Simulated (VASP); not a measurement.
# Al₂Au: electron localisation function

Al₂Au, Fm-3m (no. 225), 3 atoms in the cell. LDA, electron localisation function; PAW potentials Au, Al (LDA set).

## Input

INCAR:
```
  ALGO = Normal
  EDIFF = 1E-7
  ENCUT = 750
  GGA = CA
  ISMEAR = 0
  LASPH = T
  LCHARG = F
  LELF = T
  LMAXMIX = 4
  LREAL = F
  LWAVE = F
  NBANDS = 16
  NELM = 120
  NPAR = 1
  PREC = Accurate
  SIGMA = 0.05
```

KPOINTS:
```
Automatic mesh
0
Gamma
  11 11 11
  0 0 0
```

POSCAR:
```
Al2Au
1.0
    0.0000000000      3.0000000000      3.0000000000
    3.0000000000      0.0000000000      3.0000000000
    3.0000000000      3.0000000000      0.0000000000
Au Al
1 2
Direct
    0.0000000000      0.0000000000      0.0000000000
    0.7500000000      0.7500000000      0.7500000000
    0.2500000000      0.2500000000      0.2500000000
```

Commands:
```
cat potpaw_LDA.64/Au/POTCAR potpaw_LDA.64/Al/POTCAR > POTCAR
mpirun -np 4 vasp_std > vasp.out
```

## Result

- Largest ELF farther than 0.7 Å from a nucleus: 0.711

ELF midway between the nearest atoms of each pair of elements:

| Atoms | Distance (Å) | ELF |
|---|---|---|
| Au-Al | 2.598 | 0.512 |
| Al-Al | 3.000 | 0.527 |

ELF along the shortest bond, outside the cores:

| Distance from the first atom (Å) | ELF |
|---|---|
| 0.78 | 0.301 |
| 0.91 | 0.386 |
| 1.04 | 0.431 |
| 1.17 | 0.456 |
| 1.30 | 0.512 |
| 1.43 | 0.607 |
| 1.56 | 0.688 |
| 1.69 | 0.703 |
| 1.82 | 0.679 |

VASP 6.6.1 took 32 s on 4 cores (Intel Xeon Platinum 8488C (Sapphire Rapids)), a shared host.
